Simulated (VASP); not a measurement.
# Al: cooling by molecular dynamics

Al, Fm-3m (no. 225), 216 atoms in the cell. PBE, molecular dynamics; PAW potentials Al (PBE set).

Ensemble: NpT, shape held; Target temperature (K): 1772; Final target temperature (K): 233; Forces from: machine-learned force field; Force field trained on: 32 atoms, 2x2x2 mesh.

## Input

INCAR.step1:
```
ML_LMLFF = True
ML_MODE = run
IBRION = 0
ISYM = 0
ML_OUTBLOCK = 10
TEBEG = 1772
TEEND = 1772
MDALGO = 3
ISIF = 3
LANGEVIN_GAMMA = 10
LANGEVIN_GAMMA_L = 5
PMASS = 300
NSW = 6000
POTIM = 2.0
RANDOM_SEED = 577931 0 0
```

INCAR.step2, as INCAR.step1 but for:
```
- ML_OUTBLOCK = 10
- TEEND = 1772
- NSW = 6000
+ ML_OUTBLOCK = 20
+ TEEND = 233
+ NSW = 30000
```

INCAR.step3, as INCAR.step2 but for:
```
- ML_OUTBLOCK = 20
- TEBEG = 1772
- NSW = 30000
+ ML_OUTBLOCK = 10
+ TEBEG = 233
+ NSW = 5000
```

KPOINTS:
```
k-points
0
Gamma
  1 1 1
```

ICONST:
```
LA 1 2 0
LA 1 3 0
LA 2 3 0
LR 1 0
LR 2 0
LR 3 0
S 1 0 0 0 0 0 0
S 0 1 0 0 0 0 0
S 0 0 1 0 0 0 0
S 0 0 0 1 -1 0 0
S 0 0 0 1 0 -1 0
```

POSCAR.step1:
```
Al
1.0
    0.0000000000     12.1488300000     12.1488300000
   12.1488300000      0.0000000000     12.1488300000
   12.1488300000     12.1488300000      0.0000000000
Al
216
Direct
    0.0000000000      0.0000000000      0.0000000000
    0.0000000000      0.0000000000      0.1666666667
    0.0000000000      0.0000000000      0.3333333333
    0.0000000000      0.0000000000      0.5000000000
    0.0000000000      0.0000000000      0.6666666667
    0.0000000000      0.0000000000      0.8333333333
    0.0000000000      0.1666666667      0.0000000000
    0.0000000000      0.1666666667      0.1666666667
    0.0000000000      0.1666666667      0.3333333333
    0.0000000000      0.1666666667      0.5000000000
    0.0000000000      0.1666666667      0.6666666667
    0.0000000000      0.1666666667      0.8333333333
    0.0000000000      0.3333333333      0.0000000000
    0.0000000000      0.3333333333      0.1666666667
    0.0000000000      0.3333333333      0.3333333333
    0.0000000000      0.3333333333      0.5000000000
    0.0000000000      0.3333333333      0.6666666667
    0.0000000000      0.3333333333      0.8333333333
    0.0000000000      0.5000000000      0.0000000000
    0.0000000000      0.5000000000      0.1666666667
    0.0000000000      0.5000000000      0.3333333333
    0.0000000000      0.5000000000      0.5000000000
    0.0000000000      0.5000000000      0.6666666667
    0.0000000000      0.5000000000      0.8333333333
    0.0000000000      0.6666666667      0.0000000000
    0.0000000000      0.6666666667      0.1666666667
    0.0000000000      0.6666666667      0.3333333333
    0.0000000000      0.6666666667      0.5000000000
    0.0000000000      0.6666666667      0.6666666667
    0.0000000000      0.6666666667      0.8333333333
    0.0000000000      0.8333333333      0.0000000000
    0.0000000000      0.8333333333      0.1666666667
    0.0000000000      0.8333333333      0.3333333333
    0.0000000000      0.8333333333      0.5000000000
    0.0000000000      0.8333333333      0.6666666667
    0.0000000000      0.8333333333      0.8333333333
    0.1666666667      0.0000000000      0.0000000000
    0.1666666667      0.0000000000      0.1666666667
    0.1666666667      0.0000000000      0.3333333333
    0.1666666667      0.0000000000      0.5000000000
    0.1666666667      0.0000000000      0.6666666667
    0.1666666667      0.0000000000      0.8333333333
    0.1666666667      0.1666666667      0.0000000000
    0.1666666667      0.1666666667      0.1666666667
    0.1666666667      0.1666666667      0.3333333333
    0.1666666667      0.1666666667      0.5000000000
    0.1666666667      0.1666666667      0.6666666667
    0.1666666667      0.1666666667      0.8333333333
    0.1666666667      0.3333333333      0.0000000000
    0.1666666667      0.3333333333      0.1666666667
    0.1666666667      0.3333333333      0.3333333333
    0.1666666667      0.3333333333      0.5000000000
    0.1666666667      0.3333333333      0.6666666667
    0.1666666667      0.3333333333      0.8333333333
    0.1666666667      0.5000000000      0.0000000000
    0.1666666667      0.5000000000      0.1666666667
    0.1666666667      0.5000000000      0.3333333333
    0.1666666667      0.5000000000      0.5000000000
    0.1666666667      0.5000000000      0.6666666667
    0.1666666667      0.5000000000      0.8333333333
    0.1666666667      0.6666666667      0.0000000000
    0.1666666667      0.6666666667      0.1666666667
    0.1666666667      0.6666666667      0.3333333333
    0.1666666667      0.6666666667      0.5000000000
    0.1666666667      0.6666666667      0.6666666667
    0.1666666667      0.6666666667      0.8333333333
    0.1666666667      0.8333333333      0.0000000000
    0.1666666667      0.8333333333      0.1666666667
    0.1666666667      0.8333333333      0.3333333333
[... 95 lines left out ...]
    0.6666666667      0.5000000000      0.3333333333
    0.6666666667      0.5000000000      0.5000000000
    0.6666666667      0.5000000000      0.6666666667
    0.6666666667      0.5000000000      0.8333333333
    0.6666666667      0.6666666667      0.0000000000
    0.6666666667      0.6666666667      0.1666666667
    0.6666666667      0.6666666667      0.3333333333
    0.6666666667      0.6666666667      0.5000000000
    0.6666666667      0.6666666667      0.6666666667
    0.6666666667      0.6666666667      0.8333333333
    0.6666666667      0.8333333333      0.0000000000
    0.6666666667      0.8333333333      0.1666666667
    0.6666666667      0.8333333333      0.3333333333
    0.6666666667      0.8333333333      0.5000000000
    0.6666666667      0.8333333333      0.6666666667
    0.6666666667      0.8333333333      0.8333333333
    0.8333333333      0.0000000000      0.0000000000
    0.8333333333      0.0000000000      0.1666666667
    0.8333333333      0.0000000000      0.3333333333
    0.8333333333      0.0000000000      0.5000000000
    0.8333333333      0.0000000000      0.6666666667
    0.8333333333      0.0000000000      0.8333333333
    0.8333333333      0.1666666667      0.0000000000
    0.8333333333      0.1666666667      0.1666666667
    0.8333333333      0.1666666667      0.3333333333
    0.8333333333      0.1666666667      0.5000000000
    0.8333333333      0.1666666667      0.6666666667
    0.8333333333      0.1666666667      0.8333333333
    0.8333333333      0.3333333333      0.0000000000
    0.8333333333      0.3333333333      0.1666666667
    0.8333333333      0.3333333333      0.3333333333
    0.8333333333      0.3333333333      0.5000000000
    0.8333333333      0.3333333333      0.6666666667
    0.8333333333      0.3333333333      0.8333333333
    0.8333333333      0.5000000000      0.0000000000
    0.8333333333      0.5000000000      0.1666666667
    0.8333333333      0.5000000000      0.3333333333
    0.8333333333      0.5000000000      0.5000000000
    0.8333333333      0.5000000000      0.6666666667
    0.8333333333      0.5000000000      0.8333333333
    0.8333333333      0.6666666667      0.0000000000
    0.8333333333      0.6666666667      0.1666666667
    0.8333333333      0.6666666667      0.3333333333
    0.8333333333      0.6666666667      0.5000000000
    0.8333333333      0.6666666667      0.6666666667
    0.8333333333      0.6666666667      0.8333333333
    0.8333333333      0.8333333333      0.0000000000
    0.8333333333      0.8333333333      0.1666666667
    0.8333333333      0.8333333333      0.3333333333
    0.8333333333      0.8333333333      0.5000000000
    0.8333333333      0.8333333333      0.6666666667
    0.8333333333      0.8333333333      0.8333333333
```

Commands (each step's output is kept before the next begins):
```
cat potpaw_PBE.64/Al/POTCAR > POTCAR
cp ../ML_FF ML_FF
cp INCAR.step1 INCAR
cp POSCAR.step1 POSCAR
mpirun -np 8 vasp_std > vasp.out
cp CONTCAR POSCAR
cp ../ML_FF ML_FF
cp INCAR.step2 INCAR
mpirun -np 8 vasp_std > vasp.out
cp CONTCAR POSCAR
cp ../ML_FF ML_FF
cp INCAR.step3 INCAR
mpirun -np 8 vasp_std > vasp.out
```

## Result

- Mean volume (Å³/atom): 17.668
- First-shell coordination: Al-Al 13.2
- Mean temperature (K): 229
- Standard error of the mean temperature (K): 1.4
- Relative fluctuation of the kinetic energy: 0.054
- Canonical value of that fluctuation: 0.056
- Standard error of the mean volume (Å³/atom): 0.0063
- Mean pressure (GPa): -0.01
- Force error on the training data (eV/Å): 0.075
- Energy error on the training data (eV/atom): 0.0124

Course of the run:

| Time (fs) | Temperature (K) | Potential energy less the first (meV/atom) | Volume (Å³/atom) |
|---|---|---|---|
| 20 | 245 | 0.0 | 17.652 |
| 780 | 210 | 1.7 | 17.671 |
| 1520 | 229 | 2.0 | 17.710 |
| 2280 | 201 | 2.5 | 17.794 |
| 3120 | 222 | -0.6 | 17.553 |
| 3880 | 235 | 0.1 | 17.578 |
| 4640 | 235 | 1.5 | 17.714 |
| 5380 | 230 | 2.0 | 17.699 |
| 6140 | 240 | 4.2 | 17.655 |
| 6900 | 243 | 2.0 | 17.608 |
| 7740 | 240 | 1.4 | 17.721 |
| 8500 | 224 | 1.2 | 17.750 |
| 9240 | 216 | 2.8 | 17.677 |
| 10000 | 218 | 0.4 | 17.796 |

REPORT:
```
MDALGO =   3
        LANGEVIN_GAMMA =    10.000
      LANGEVIN_GAMMA_L =     5.000
               SCALING =       0
                 CNEXP =     9.000   14.000
                 PMASS =   300.00000
   LATTICE_CONSTRAINTS =   T T T (X,Y,Z) = 9 degree(s) of freedom
           EQUI_REGIME =      0
          SHAKEMAXITER =      1000
              SHAKETOL =   0.100000E-04
          SHAKETOLSOFT =   0.100000E-04
              SHAKESCA =    2.00000000
           RANDOM_SEED =            577931                0                0

   original number of atomic DOF:        648
   number of independent constraints:      5
   number of active DOF:                 643

  Atomic velocities initialized by STEP_tb

  Lattice velocities initialized by STEP_tb

========================================
         MD step No.      10
========================================

  RATTLE_vel converged in    3 steps

  >Const_vel
   cv> S  -0.503836E-20
   cv> S   0.105879E-19
   cv> S   0.847033E-20
   cv> S  -0.183800E-18
   cv> S   0.421185E-19

  RATTLE_vel converged in    3 steps

  >Const_vel
   cv> S  -0.503862E-20
   cv> S   0.592923E-20
   cv> S   0.122820E-19
   cv> S  -0.400690E-18
   cv> S  -0.173730E-18

[... left out ...]
   cv> S  -0.594299E-18

  RATTLE_vel converged in    3 steps

  >Const_vel
   cv> S  -0.232083E-19
   cv> S   0.338813E-20
   cv> S  -0.338813E-20
   cv> S  -0.100935E-18
   cv> S  -0.224677E-18

  RATTLE_pos converged in    6 steps

  >Const_coord
   cc> S    1.04720   1.04720  0.475926E-06
   cc> S    1.04720   1.04720  0.163163E-06
   cc> S    1.04720   1.04720 -0.641664E-06
   cc> S   -0.00000  -0.00001 -0.694044E-05
   cc> S    0.00000   0.00001  0.704463E-05

   p_b>      0.000     -7.555      1.712     -5.843

   t_b>    233.000    219.915    103.145    218.316

  >Energies
                    E_tot             E_pot             E_kin               EPS                ES
   e_b>   -0.77491494E+03   -0.78109504E+03    0.61801041E+01    0.00000000E+00    0.00000000E+00

           RANDOM_SEED =            577931           571314                6
```

REPORT.step1:
```
MDALGO =   3
        LANGEVIN_GAMMA =    10.000
      LANGEVIN_GAMMA_L =     5.000
               SCALING =       0
                 CNEXP =     9.000   14.000
                 PMASS =   300.00000
   LATTICE_CONSTRAINTS =   T T T (X,Y,Z) = 9 degree(s) of freedom
           EQUI_REGIME =      0
          SHAKEMAXITER =      1000
              SHAKETOL =   0.100000E-04
          SHAKETOLSOFT =   0.100000E-04
              SHAKESCA =    2.00000000
           RANDOM_SEED =            577931                0                0

   original number of atomic DOF:        648
   number of independent constraints:      5
   number of active DOF:                 643

  Atomic velocities initialized by STEP_tb

  Lattice velocities initialized by STEP_tb

========================================
         MD step No.      10
========================================

  RATTLE_vel converged in    3 steps

  >Const_vel
   cv> S   0.551470E-20
   cv> S  -0.508220E-20
   cv> S   0.592923E-20
   cv> S  -0.238854E-18
   cv> S   0.116232E-18

  RATTLE_vel converged in    3 steps

  >Const_vel
   cv> S  -0.125557E-20
   cv> S   0.194818E-19
   cv> S  -0.169407E-20
   cv> S  -0.238708E-18
   cv> S   0.333070E-18

[... left out ...]
   cv> S   0.554712E-18

  RATTLE_vel converged in    3 steps

  >Const_vel
   cv> S  -0.251434E-20
   cv> S   0.542101E-19
   cv> S   0.271051E-19
   cv> S  -0.421800E-18
   cv> S  -0.313164E-18

  RATTLE_pos converged in   15 steps

  >Const_coord
   cc> S    1.04720   1.04720  0.196834E-07
   cc> S    1.04720   1.04720 -0.758125E-08
   cc> S    1.04720   1.04720 -0.122859E-07
   cc> S    0.00000   0.00001  0.612002E-05
   cc> S    0.00000  -0.00001 -0.611989E-05

   p_b>      0.000    -13.573     10.053     -3.520

   t_b>   1772.000   1570.368   1266.430   1566.205

  >Energies
                    E_tot             E_pot             E_kin               EPS                ES
   e_b>   -0.67268042E+03   -0.71701673E+03    0.44336303E+02    0.00000000E+00    0.00000000E+00

           RANDOM_SEED =            577931           885314                7
```

REPORT.step2:
```
MDALGO =   3
        LANGEVIN_GAMMA =    10.000
      LANGEVIN_GAMMA_L =     5.000
               SCALING =       0
                 CNEXP =     9.000   14.000
                 PMASS =   300.00000
   LATTICE_CONSTRAINTS =   T T T (X,Y,Z) = 9 degree(s) of freedom
           EQUI_REGIME =      0
          SHAKEMAXITER =      1000
              SHAKETOL =   0.100000E-04
          SHAKETOLSOFT =   0.100000E-04
              SHAKESCA =    2.00000000
           RANDOM_SEED =            577931                0                0

   original number of atomic DOF:        648
   number of independent constraints:      5
   number of active DOF:                 643

  Atomic velocities initialized by STEP_tb

  Lattice velocities initialized by STEP_tb

========================================
         MD step No.      20
========================================

  RATTLE_vel converged in    3 steps

  >Const_vel
   cv> S   0.192240E-19
   cv> S   0.000000E+00
   cv> S  -0.609864E-19
   cv> S  -0.825090E-18
   cv> S  -0.100187E-17

  RATTLE_vel converged in    3 steps

  >Const_vel
   cv> S  -0.214405E-19
   cv> S   0.000000E+00
   cv> S   0.338813E-19
   cv> S   0.476090E-18
   cv> S  -0.590665E-18

[... left out ...]
   cv> S   0.508811E-18

  RATTLE_vel converged in    3 steps

  >Const_vel
   cv> S  -0.102179E-20
   cv> S   0.000000E+00
   cv> S   0.000000E+00
   cv> S   0.110166E-19
   cv> S  -0.319590E-19

  RATTLE_pos converged in   12 steps

  >Const_coord
   cc> S    1.04720   1.04720 -0.256733E-07
   cc> S    1.04720   1.04720 -0.236832E-08
   cc> S    1.04720   1.04720  0.280261E-07
   cc> S   -0.00001  -0.00000  0.567087E-05
   cc> S    0.00001   0.00000 -0.567095E-05

   p_b>      0.000     -1.224      1.839      0.615

   t_b>    233.000    229.804     76.687    227.707

  >Energies
                    E_tot             E_pot             E_kin               EPS                ES
   e_b>   -0.77439632E+03   -0.78084227E+03    0.64459548E+01    0.00000000E+00    0.00000000E+00

           RANDOM_SEED =            577931           421314               39
```

OSZICAR:
```
10 T=   245. E= -.77423945E+03 F= -.78118082E+03 E0= -.78118082E+03  EK= 0.69414E+01 SP= 0.00E+00 SK= 0.00E+00
     20 T=   222. E= -.77459499E+03 F= -.78088507E+03 E0= -.78088507E+03  EK= 0.62901E+01 SP= 0.00E+00 SK= 0.00E+00
     30 T=   213. E= -.77467386E+03 F= -.78070796E+03 E0= -.78070796E+03  EK= 0.60341E+01 SP= 0.00E+00 SK= 0.00E+00
     40 T=   222. E= -.77494435E+03 F= -.78122378E+03 E0= -.78122378E+03  EK= 0.62794E+01 SP= 0.00E+00 SK= 0.00E+00
     50 T=   222. E= -.77500510E+03 F= -.78128024E+03 E0= -.78128024E+03  EK= 0.62751E+01 SP= 0.00E+00 SK= 0.00E+00
     60 T=   199. E= -.77549871E+03 F= -.78113250E+03 E0= -.78113250E+03  EK= 0.56338E+01 SP= 0.00E+00 SK= 0.00E+00
     70 T=   221. E= -.77520491E+03 F= -.78145202E+03 E0= -.78145202E+03  EK= 0.62471E+01 SP= 0.00E+00 SK= 0.00E+00
     80 T=   209. E= -.77518521E+03 F= -.78110441E+03 E0= -.78110441E+03  EK= 0.59192E+01 SP= 0.00E+00 SK= 0.00E+00
     90 T=   219. E= -.77503263E+03 F= -.78124383E+03 E0= -.78124383E+03  EK= 0.62112E+01 SP= 0.00E+00 SK= 0.00E+00
    100 T=   207. E= -.77516720E+03 F= -.78103579E+03 E0= -.78103579E+03  EK= 0.58686E+01 SP= 0.00E+00 SK= 0.00E+00
[... left out ...]
   4230 T=   248. E= -.77387909E+03 F= -.78090007E+03 E0= -.78090007E+03  EK= 0.70210E+01 SP= 0.00E+00 SK= 0.00E+00
   4360 T=   234. E= -.77476625E+03 F= -.78139518E+03 E0= -.78139518E+03  EK= 0.66289E+01 SP= 0.00E+00 SK= 0.00E+00
   4490 T=   233. E= -.77463887E+03 F= -.78122122E+03 E0= -.78122122E+03  EK= 0.65824E+01 SP= 0.00E+00 SK= 0.00E+00
   4620 T=   216. E= -.77447552E+03 F= -.78057933E+03 E0= -.78057933E+03  EK= 0.61038E+01 SP= 0.00E+00 SK= 0.00E+00
   4740 T=   229. E= -.77492217E+03 F= -.78140901E+03 E0= -.78140901E+03  EK= 0.64868E+01 SP= 0.00E+00 SK= 0.00E+00
   4870 T=   246. E= -.77435385E+03 F= -.78132610E+03 E0= -.78132610E+03  EK= 0.69723E+01 SP= 0.00E+00 SK= 0.00E+00
   5000 T=   218. E= -.77491494E+03 F= -.78109504E+03 E0= -.78109504E+03  EK= 0.61801E+01 SP= 0.00E+00 SK= 0.00E+00
```

OSZICAR.step1:
```
10 T=  1200. E= -.74823697E+03 F= -.78220763E+03 E0= -.78220763E+03  EK= 0.33971E+02 SP= 0.00E+00 SK= 0.00E+00
     20 T=   912. E= -.74003348E+03 F= -.76586308E+03 E0= -.76586308E+03  EK= 0.25830E+02 SP= 0.00E+00 SK= 0.00E+00
     30 T=  1284. E= -.73284340E+03 F= -.76919514E+03 E0= -.76919514E+03  EK= 0.36352E+02 SP= 0.00E+00 SK= 0.00E+00
     40 T=  1371. E= -.72855482E+03 F= -.76737314E+03 E0= -.76737314E+03  EK= 0.38818E+02 SP= 0.00E+00 SK= 0.00E+00
     50 T=  1435. E= -.72378273E+03 F= -.76441365E+03 E0= -.76441365E+03  EK= 0.40631E+02 SP= 0.00E+00 SK= 0.00E+00
     60 T=  1408. E= -.72092401E+03 F= -.76077680E+03 E0= -.76077680E+03  EK= 0.39853E+02 SP= 0.00E+00 SK= 0.00E+00
     70 T=  1372. E= -.71765349E+03 F= -.75647959E+03 E0= -.75647959E+03  EK= 0.38826E+02 SP= 0.00E+00 SK= 0.00E+00
     80 T=  1283. E= -.71423691E+03 F= -.75054225E+03 E0= -.75054225E+03  EK= 0.36305E+02 SP= 0.00E+00 SK= 0.00E+00
     90 T=  1412. E= -.70983793E+03 F= -.74980280E+03 E0= -.74980280E+03  EK= 0.39965E+02 SP= 0.00E+00 SK= 0.00E+00
    100 T=  1471. E= -.70612220E+03 F= -.74775361E+03 E0= -.74775361E+03  EK= 0.41631E+02 SP= 0.00E+00 SK= 0.00E+00
[... left out ...]
   5080 T=  1783. E= -.67240523E+03 F= -.72287235E+03 E0= -.72287235E+03  EK= 0.50467E+02 SP= 0.00E+00 SK= 0.00E+00
   5230 T=  1802. E= -.67420540E+03 F= -.72522244E+03 E0= -.72522244E+03  EK= 0.51017E+02 SP= 0.00E+00 SK= 0.00E+00
   5390 T=  1826. E= -.67352352E+03 F= -.72522003E+03 E0= -.72522003E+03  EK= 0.51697E+02 SP= 0.00E+00 SK= 0.00E+00
   5540 T=  1751. E= -.66907403E+03 F= -.71864985E+03 E0= -.71864985E+03  EK= 0.49576E+02 SP= 0.00E+00 SK= 0.00E+00
   5690 T=  1946. E= -.66130937E+03 F= -.71639180E+03 E0= -.71639180E+03  EK= 0.55082E+02 SP= 0.00E+00 SK= 0.00E+00
   5850 T=  1831. E= -.67396434E+03 F= -.72580654E+03 E0= -.72580654E+03  EK= 0.51842E+02 SP= 0.00E+00 SK= 0.00E+00
   6000 T=  1566. E= -.67268042E+03 F= -.71701673E+03 E0= -.71701673E+03  EK= 0.44336E+02 SP= 0.00E+00 SK= 0.00E+00
```

OSZICAR.step2:
```
20 T=  1873. E= -.66693655E+03 F= -.71996536E+03 E0= -.71996536E+03  EK= 0.53029E+02 SP= 0.00E+00 SK= 0.00E+00
     40 T=  1758. E= -.67208947E+03 F= -.72186897E+03 E0= -.72186897E+03  EK= 0.49779E+02 SP= 0.00E+00 SK= 0.00E+00
     60 T=  1658. E= -.67606825E+03 F= -.72300044E+03 E0= -.72300044E+03  EK= 0.46932E+02 SP= 0.00E+00 SK= 0.00E+00
     80 T=  1692. E= -.67893875E+03 F= -.72684775E+03 E0= -.72684775E+03  EK= 0.47909E+02 SP= 0.00E+00 SK= 0.00E+00
    100 T=  1692. E= -.67844210E+03 F= -.72632637E+03 E0= -.72632637E+03  EK= 0.47884E+02 SP= 0.00E+00 SK= 0.00E+00
    120 T=  1763. E= -.67381038E+03 F= -.72372639E+03 E0= -.72372639E+03  EK= 0.49916E+02 SP= 0.00E+00 SK= 0.00E+00
    140 T=  1685. E= -.67693222E+03 F= -.72462885E+03 E0= -.72462885E+03  EK= 0.47697E+02 SP= 0.00E+00 SK= 0.00E+00
    160 T=  1642. E= -.67268530E+03 F= -.71917846E+03 E0= -.71917846E+03  EK= 0.46493E+02 SP= 0.00E+00 SK= 0.00E+00
    180 T=  1722. E= -.67015023E+03 F= -.71889806E+03 E0= -.71889806E+03  EK= 0.48748E+02 SP= 0.00E+00 SK= 0.00E+00
    200 T=  1664. E= -.67322045E+03 F= -.72033839E+03 E0= -.72033839E+03  EK= 0.47118E+02 SP= 0.00E+00 SK= 0.00E+00
[... left out ...]
  25380 T=   484. E= -.75697247E+03 F= -.77067613E+03 E0= -.77067613E+03  EK= 0.13704E+02 SP= 0.00E+00 SK= 0.00E+00
  26160 T=   410. E= -.76131039E+03 F= -.77290852E+03 E0= -.77290852E+03  EK= 0.11598E+02 SP= 0.00E+00 SK= 0.00E+00
  26920 T=   364. E= -.76472010E+03 F= -.77501887E+03 E0= -.77501887E+03  EK= 0.10299E+02 SP= 0.00E+00 SK= 0.00E+00
  27700 T=   332. E= -.76542525E+03 F= -.77483504E+03 E0= -.77483504E+03  EK= 0.94098E+01 SP= 0.00E+00 SK= 0.00E+00
  28460 T=   325. E= -.76830323E+03 F= -.77748989E+03 E0= -.77748989E+03  EK= 0.91867E+01 SP= 0.00E+00 SK= 0.00E+00
  29240 T=   283. E= -.77137617E+03 F= -.77938177E+03 E0= -.77938177E+03  EK= 0.80056E+01 SP= 0.00E+00 SK= 0.00E+00
  30000 T=   228. E= -.77439631E+03 F= -.78084227E+03 E0= -.78084227E+03  EK= 0.64460E+01 SP= 0.00E+00 SK= 0.00E+00
```

Limits: the forces come from a machine-learned force field (ML_FF) trained on 32 atoms, 2x2x2 mesh in a run that isn't shown, not from a calculation at each step; the averages are those of the final hold alone, after the cooling.

VASP 6.6.1 took 244 s on 8 cores (AMD EPYC 9R45 (Zen 5)), a shared host.
